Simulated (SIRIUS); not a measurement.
Crystal: AlCl.

```
Al Cl
1.0
     0.00000    2.84863    2.84863
     2.84863    0.00000    2.84863
     2.84863    2.84863    0.00000
Al Cl
1 1
Direct
  0.50000 0.50000 0.50000
  0.00000 0.00000 0.00000
```

The cell was built by a generator and needn't be a form met in nature.

```yaml
Program: SIRIUS 7.10.0
Task: single point
Functional: PBE
Potentials_or_basis: PseudoDojo 0.4.1 PBE standard (scalar relativistic)
Cutoff: 807 eV
Density_cutoff: 3227 eV
k_mesh: 8 × 8 × 8
Occupations: fermi-dirac, width 0.05 eV
Spin: no spin polarisation
```

On this cell: pressure 5.6 GPa; largest force zero by symmetry; band gap on the k mesh 0.53 eV.

The same run follows on a disturbed copy (atoms moved at random, drawn with an rms of 0.05 Å):

```xyz
2
Lattice="0.0000 2.8486 2.8486 2.8486 0.0000 2.8486 2.8486 2.8486 0.0000" Properties=species:S:1:pos:R:3 pbc="T T T"
Al    2.8720    2.8061    2.8373
Cl    0.0402   -0.0037   -0.0302
```

Question: What does the disturbed cell give?

Answer: The energy moves by +0.4 meV/atom; pressure 5.6 GPa; largest force 0.032 eV/Å; band gap on the k mesh 0.53 eV.

Forces in eV/Å, atoms in the order of the input:
```
Al   0.012  0.027 -0.013
Cl  -0.012 -0.027  0.013
```

A k mesh can miss the band edges.

Run times: of two timed runs behind this (PBE single point; inputs of 2 atoms), the shorter took 16 s of wall time and the longer 2.7 min, on one thread of Arm Neoverse V1 or Arm Neoverse V2. The hosts were shared with other jobs.
